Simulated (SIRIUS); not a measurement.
TiSe under changes of volume

One of the cells (16.768 Å³/atom); the others are scaled copies at fixed shape and fractional positions:

```
CELL_PARAMETERS angstrom
3.22481 0.00000 0.00000
0.00000 3.22481 0.00000
0.00000 0.00000 3.22481
ATOMIC_POSITIONS crystal
Ti 0.00000 0.00000 0.00000
Se 0.50000 0.50000 0.50000
```

The cell was built by a generator and needn't be a form met in nature.

| Property | Result |
| --- | --- |
| Program | SIRIUS 7.10.0 |
| Functional | PBE |
| Potentials or basis | PseudoDojo 0.4.1 PBE standard (scalar relativistic) |
| Cutoff | 1177 eV |
| Density cutoff | 4707 eV |
| k mesh | 8 × 8 × 8 |
| Occupations | fermi-dirac, width 0.05 eV |
| Spin | no spin polarisation |

```tsv
volume (Å³/atom)	energy over the lowest point (meV/atom)	pressure (GPa)
15.453	21.13	8.1
15.782	7.62	5.1
16.110	0.00	2.4
16.768	?	?
17.097	6.83	-4.3
17.426	17.45	-6.1
```

**Question.** What does the run at 16.768 Å³/atom give?

**Answer.** Energy over the lowest point 0.10 meV/atom; pressure -2.3 GPa.

Worked out: A Birch-Murnaghan fit of order 3 (a polynomial in V^(-2/3)) to the other rows has its minimum at 16.43 Å³/atom with B0 = V·E''(V) = 116 GPa and B' = 4.2. It gives 0.09 meV/atom at 16.768 Å³/atom, against the run's 0.10, and -dE/dV = -2.3 GPa, against -2.3.

Energies are extrapolated to zero smearing.

Run times: 6 timed runs behind this (PBE single point; inputs of 2 atoms) took 76 to 83 s of wall time each (median 80 s), on one thread of Arm Neoverse N1. The hosts were shared, so the times are rough.
